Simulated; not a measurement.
# H2WO4 (Tungstite): the cost of one run

Method: DFT, PBE, plane-wave PAW, default files, scalar-relativistic, as far as a step names no other.

### 1 Starting point

It takes space group Pnma (No. 62, orthorhombic). The conventional cell has a = 10.711 Å, b = 5.249 Å, c = 5.133 Å, α = 90.00°, β = 90.00°, γ = 90.00°. H (site symmetry m) has 1 O at 0.79 Å as nearest neighbours. H (site symmetry m) has 1 O at 0.80 Å as nearest neighbours. W (site symmetry m) is surrounded by 5 O at 1.69 to 1.93 Å. Around O (site symmetry m) lie 2 H at 0.79 to 0.80 Å. Around O (site symmetry m) lie 1 W at 1.69 Å. O (site symmetry 1) has 2 W at 1.83 to 1.93 Å as nearest neighbours.

As a file:

```cif
data_structure
_symmetry_space_group_name_H-M 'Pnma'
_symmetry_Int_Tables_number 62
_cell_length_a 10.7110
_cell_length_b 5.2490
_cell_length_c 5.1330
_cell_angle_alpha 90.000
_cell_angle_beta 90.000
_cell_angle_gamma 90.000
_cell_volume 288.59
loop_
_atom_site_label
_atom_site_type_symbol
_atom_site_symmetry_multiplicity
_atom_site_Wyckoff_symbol
_atom_site_fract_x
_atom_site_fract_y
_atom_site_fract_z
_atom_site_occupancy
H1 H 4 c 0.52100 0.25000 0.20000 1
H2 H 4 c 0.52200 0.25000 0.94500 1
W1 W 4 c 0.77910 0.25000 0.99630 1
O1 O 4 c 0.56400 0.25000 0.07500 1
O2 O 4 c 0.93400 0.25000 0.93600 1
O3 O 8 d 0.77300 0.49500 0.24900 1
```

### 2 Single point at the given positions

The input, input.yaml:

```yaml
crystal:
  lattice:
    - [10.711, 0.0, 0.0]
    - [0.0, 5.249, 0.0]
    - [0.0, 0.0, 5.133]
  atoms:
    - { symbol: H, position: [0.521, 0.25, 0.2] }
    - { symbol: H, position: [0.979, 0.75, 0.7] }
    - { symbol: H, position: [0.479, 0.75, 0.8] }
    - { symbol: H, position: [0.021, 0.25, 0.3] }
    - { symbol: H, position: [0.522, 0.25, 0.945] }
    - { symbol: H, position: [0.978, 0.75, 0.445] }
    - { symbol: H, position: [0.478, 0.75, 0.055] }
    - { symbol: H, position: [0.022, 0.25, 0.555] }
    - { symbol: W, position: [0.7791, 0.25, 0.9963] }
    - { symbol: W, position: [0.7209, 0.75, 0.4963] }
    - { symbol: W, position: [0.2209, 0.75, 0.0037] }
    - { symbol: W, position: [0.2791, 0.25, 0.5037] }
    - { symbol: O, position: [0.564, 0.25, 0.075] }
    - { symbol: O, position: [0.936, 0.75, 0.575] }
    - { symbol: O, position: [0.436, 0.75, 0.925] }
    - { symbol: O, position: [0.064, 0.25, 0.425] }
    - { symbol: O, position: [0.934, 0.25, 0.936] }
    - { symbol: O, position: [0.566, 0.75, 0.436] }
    - { symbol: O, position: [0.066, 0.75, 0.064] }
    - { symbol: O, position: [0.434, 0.25, 0.564] }
    - { symbol: O, position: [0.773, 0.495, 0.249] }
    - { symbol: O, position: [0.727, 0.505, 0.749] }
    - { symbol: O, position: [0.227, 0.995, 0.751] }
    - { symbol: O, position: [0.273, 0.005, 0.251] }
    - { symbol: O, position: [0.227, 0.505, 0.751] }
    - { symbol: O, position: [0.273, 0.495, 0.251] }
    - { symbol: O, position: [0.773, 0.005, 0.249] }
    - { symbol: O, position: [0.727, 0.995, 0.749] }
kpoints:
  mp_grid: { grid: [2, 4, 5] }
scf:
  occupations: { method: fermi_dirac, width: 0.02 }
hamiltonian:
  xc: pbe
  pseudopotentials: { kind: paw }
output:
  forces: true
  stress: true
  populations: true
  efg:
    quadrupole_moments_barn: { H: 0.00285783, O: -0.02558 }
    contact_densities: true
```

The run is started by

```
> dft run input.yaml --threads 1 --pin off --max-ram 3072MiB --backend cpu --events-out ev --progress --plain --runs-dir out
```

**Question.** How long does this run take on 1 thread of an x86-64 CPU, shared host, and how much memory does it need?

About 55 s, with a peak of 0.84 GiB.
